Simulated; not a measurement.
All numbers below come from an electronic-structure code, DFT PBE, scalar-relativistic, plane waves, PAW. All cells share a 420 eV cutoff and Γ-centred k meshes spaced at most about 0.3 Å⁻¹ (2π included). No spin polarisation.

Formation energies are uncorrected and refer to the elements' standard structures at the same level. The references include black phosphorus.

These are static total energies at zero pressure. The comparison covers the computed candidates alone. Kohn–Sham gaps at this level usually fall short of measured ones. The reference form of P is held partly by dispersion forces, which this level lacks.

A search for AlB₃P₄ gave 4 distinct relaxed structures. Coordination counts P atoms around Al and B (those within 1.25 times the shortest such distance or 1.15 times the sum of covalent radii). Cells relaxed within their symmetry can be saddle points.

Q: What is the best candidate for AlB₃P₄?

A: The one with Al and B ordered on zinc blende sites, space group P-4m2 (No. 115), reached from: Al and B ordered on zinc blende sites. It has a = 3.345 Å, c = 9.837 Å, 13.8 Å³/atom, a gap of 0.52 eV on the mesh. Around Al lie 4 P at 2.30 Å; B on a site of symmetry 2mm has 4 P at 2.00–2.01 Å; B on a site of symmetry -4m2 is surrounded by 4 P at 2.01 Å; P on its first site is surrounded by 2 B at 2.00 Å and 2 Al at 2.30 Å; 1 more site not described. Its energy over the elements is −0.305 eV/atom. Whether it is stable depends on the other phases of the system, which aren't compared here. An observed structure of this formula, if there is one, may be missing.

```
CELL_PARAMETERS angstrom
3.34535 0.00000 0.00000
0.00000 3.34535 0.00000
0.00000 0.00000 9.83748
ATOMIC_POSITIONS crystal
Al 0.50000 0.50000 0.00000
B 0.00000 0.00000 0.72733
B 0.00000 0.00000 0.27267
B 0.50000 0.50000 0.50000
P 0.50000 0.00000 0.16077
P 0.00000 0.50000 0.38637
P 0.50000 0.00000 0.61363
P 0.00000 0.50000 0.83923
```

Q: How much higher is the I-42m structure with 13.8 Å³/atom and coordination Al 4, B 4 (reached from: Al and B ordered on zinc blende sites)?

A: 21 meV/atom. Its gap on the mesh is 0.92 eV.

Q: How much higher is the P-43m structure with 14.0 Å³/atom and coordination Al 4, B 4 (reached from: Al and B ordered on zinc blende sites)?

A: 83 meV/atom. Its gap on the mesh is 0.96 eV.
